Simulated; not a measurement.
Calculated ⁸⁷Rb nuclear quadrupole resonance for RbTh₃F₁₃

Cell: a measured structure from the Crystallography Open Database (COD), ions relaxed with PBE at fixed cell.

```
Rb Th F
1.0
     8.18050    0.00000    0.00000
     0.00000    7.43780    0.00000
     0.00000    0.00000    8.65940
Rb Th F
2 6 26
Direct
  0.00000 0.39539 0.21945
  0.00000 0.60461 0.71945
  0.50000 0.60819 0.41287
  0.50000 0.39181 0.91287
  0.75339 0.89676 0.07822
  0.24661 0.10324 0.57822
  0.24661 0.89676 0.07822
  0.75339 0.10324 0.57822
  0.00000 0.06429 0.06470
  0.00000 0.93571 0.56470
  0.50000 0.86323 0.23536
  0.50000 0.13677 0.73536
  0.75784 0.67584 0.26958
  0.24216 0.32416 0.76958
  0.24216 0.67584 0.26958
  0.75784 0.32416 0.76958
  0.80429 0.95092 0.81599
  0.19571 0.04908 0.31599
  0.19571 0.95092 0.81599
  0.80429 0.04908 0.31599
  0.50000 0.89944 0.95401
  0.50000 0.10056 0.45401
  0.00000 0.72663 0.04457
  0.00000 0.27337 0.54457
  0.67407 0.19662 0.04933
  0.32593 0.80338 0.54933
  0.32593 0.19662 0.04933
  0.67407 0.80338 0.54933
  0.30321 0.38671 0.45557
  0.69679 0.61329 0.95557
  0.69679 0.38671 0.45557
  0.30321 0.61329 0.95557
  0.50000 0.53246 0.67750
  0.50000 0.46754 0.17750
```

Sites (sets of like atoms) are named by element and the number of their first atom in this list.

Computed with an electronic-structure code: DFT, r2SCAN, plane waves and PAW, scalar-relativistic, 500 eV cutoff, Γ-centred 3×3×3 k-points, Fermi–Dirac smearing 0.02 eV.

⁸⁷Rb: I = 3/2, Q = 133.5 mb (year-2017 value). Static lattice, zero field.

**Question.** Predict the zero-field ⁸⁷Rb lines of each site.

**Answer.** For I = 3/2 there is one line, ν = (|C_Q|/2)(1 + η²/3)^½.

```
site  atoms  V_zz (10²¹ V/m²)  C_Q (MHz)     η  line frequencies (MHz)
  Rb   1, 2             -4.11      -13.3  0.37                    6.79
```

**Question.** And for Rb-85 (I = 5/2, Q = 276.0 mb) on Rb?

**Answer.** C_Q scales with Q to -27.5 MHz, with lines at 4.70, 8.03 MHz.

Without spin–orbit coupling (the program notes it for Rb) the gradients can shift by some per cent, and by up to a factor of two, as the program warns.

The run took 4.8 min of wall time (4.8 min of CPU time) and 2 GiB at its peak, on 1 thread of Arm Neoverse V1 (aarch64; 8 cores open to the job, memory cap 3.0 GiB, no GPU), a shared host with a load of 0.4 a core.
